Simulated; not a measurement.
Crystal: WC.

```
W C
1.0
     1.64035   -2.11804    0.00000
     1.64035    2.11804    0.00000
     0.00000    0.00000    4.30942
W C
1 1
Direct
  0.50000 0.50000 0.50000
  0.00000 0.00000 0.00000
```

The cell was built by a generator and needn't be a form met in nature.

Base run:

```yaml
Program: an electronic-structure code
Functional: LDA
Potentials_or_basis: built-in PAW
Cutoff: "420 eV (not typed: the program's choice for these potentials)"
k_mesh: 10 × 10 × 6
Occupations: fermi-dirac, width 0.05 eV
Spin: no spin polarisation
```

Its results: band gap on the k mesh none (metal or under the smearing width); pressure -41.3 GPa.

Q: The run is repeated on the same cell with these changes: functional from LDA to PBE. What comes out?

A: Band gap on the k mesh none (metal or under the smearing width); pressure -32.3 GPa.

PBE binds less tightly than LDA, so the same cell stands under more pressure.

Caveats: the pressure on the cell as given is tens of GPa; spin-orbit coupling is left out, which moves the levels of the heavy elements; the PAW data sets come from PBE, with cores solved anew for the run's functional, which leaves a small shift of forces and pressure (some runs).

Wall times with 2 atoms in the input: PBE band structure, 2.1 s; LDA band structure, 2.4 s. They ran on 2 threads of Arm Neoverse V2. The times give a sense of scale, and aren't a controlled comparison. The hosts were shared, and the program was a development build.
